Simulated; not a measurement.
The calculation used DFT PBE, scalar-relativistic, plane waves, PAW. All cells share a 420 eV cutoff and Γ-centred k meshes spaced at most about 0.3 Å⁻¹ (about 0.25 or finer for metals, 2π included). No spin polarisation.

Each guess is relaxed in cell and atoms at zero pressure, on a coarse mesh first where it starts far from rest and then on a converged one. The steps can't lower the symmetry of the start, but it can rise. Energies are static (0 K, no zero-point motion).

Two unrelaxed guesses for Al3BAs2:

Guess 1.

```
CELL_PARAMETERS angstrom
2.67207 1.54272 4.08841
-2.67207 1.54272 4.08841
0.00000 -3.08544 4.08841
ATOMIC_POSITIONS crystal
Al 0.00000 0.50000 0.00000
Al 0.50000 0.00000 0.00000
Al 0.00000 0.00000 0.50000
B 0.00000 0.00000 0.00000
As 0.62723 0.62723 0.62723
As 0.37277 0.37277 0.37277
```

Guess 2.

```
CELL_PARAMETERS angstrom
3.84484 0.00000 0.00000
-1.92242 3.32973 0.00000
0.00000 0.00000 9.14627
ATOMIC_POSITIONS crystal
Al 0.33333 0.66667 0.00000
Al 0.66667 0.33333 0.50000
Al 0.66667 0.33333 0.00000
B 0.33333 0.66667 0.50000
As 0.00000 0.00000 0.74922
As 0.00000 0.00000 0.25078
```

Question: Which guess leads to the lower structure, and by how much?

Answer: Guess 1 ends lower, by 0.38 eV/atom. Guess 1: R-3m at 16.9 Å³/atom → R-3m at 17.1 Å³/atom; Guess 2: P-6m2 at 19.5 Å³/atom → P-6m2 at 17.0 Å³/atom. Counting As or B atoms around Al (for each partner element, those within 1.25 times its shortest distance or 1.15 times the sum of covalent radii, where it is the nearest in units of that sum or under 1.3; the shortest distance is added where it is long for a bond; a slash parts the counts of unlike sites), the end of guess 1 has Al 4 and the end of guess 2 has Al 6 from 3.0 Å/9. The end of guess 1 holds As–As pairs (shortest 2.38 Å); in the end of guess 2 the shortest As–As distance is 3.34 Å. End of guess 1. Conventional cell: a = 6.387 Å, c = 8.704 Å. Al is surrounded by 2 B at 2.35 Å and 2 As at 2.52 Å; B has 6 Al at 2.35 Å; around As lie 1 As at 2.38 Å and 3 Al at 2.52 Å. End of guess 2. Conventional cell: a = 4.171 Å, c = 6.778 Å. Al on its first site is surrounded by 3 Al at 2.41 Å and 6 As at 2.96 Å; B is surrounded by 3 Al at 2.41 Å and 6 As at 2.93 Å; As has 9 Al at 2.93–2.96 Å, 3 B at 2.93 Å and 2 As at 3.34–3.43 Å; 2 more sites not described.

Ends held by symmetry can be saddle points. Neither end is the lowest form computed: that has space group P-3m1 (No. 164) and lies 236 meV/atom below the better end. Even the lowest of the cells shown lies +0.30 eV/atom against the elements. Some structure types and database cells were kept out of the candidates from the start, so a known form may be missing.
